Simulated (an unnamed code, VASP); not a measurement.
CuO: VASP beside the unnamed code

```xyz
2
Lattice="2.8736 0.0000 0.0000 -1.4368 2.4887 0.0000 0.0000 0.0000 2.8045" Properties=species:S:1:pos:R:3 pbc="T T T"
Cu    0.0000    0.0000    0.0000
O     1.4368    0.8296    1.4023
```

Measurements of this composition are mostly on another form, of space group No. 15.

Alike in both runs: task single point; functional PBE; k mesh 11 × 11 × 10; occupations fermi-dirac, width 0.05 eV; no spin polarisation.

|  | VASP | unnamed code |
| --- | --- | --- |
| version | VASP 6.6.1 | unnamed code |
| potentials or method | VASP PAW PBE potentials, release 64 (Cu, O) | unnamed-code PAW |
| plane-wave cutoff (eV) | 520 | 420 |
| valence electrons in the cell | 17 | 25 |

The unnamed code gave:

* gap on the k mesh at the Fermi level (eV): none
* pressure (GPa): -6.5
* largest component of the traceless stress (GPa): 7.53

Problem. Which values does VASP return?

Solution. gap on the k mesh at the Fermi level (eV): none; pressure (GPa): -6.4; largest component of the traceless stress (GPa): 7.55.

A gap of «none» marks a metal or a gap that the smearing closes. The two sets of potentials don't hold the same shells in valence.

Caveats: an odd number of electrons without spin polarisation forces a metal; a magnetic or distorted state may lie lower; the run has no spin polarisation; semilocal functionals often make such compounds metallic where correlation or magnetic order opens a gap, which also shifts bond lengths; the pressure holds a Pulay correction of +0.7 GPa for the finite cutoff (unnamed code).

Time and hardware:

- unnamed code: 3.3 s of wall time on 2 threads of an AMD EPYC (Zen 3), started by `dft run input.yaml --threads 2 --pin off --max-ram 5632MiB --backend cpu --events-out ev --progress --plain --runs-dir out`.

Each time is that of a single run on a host shared with other jobs, which can slow it. A time includes anything else that the run computed. The unnamed code was a development build.
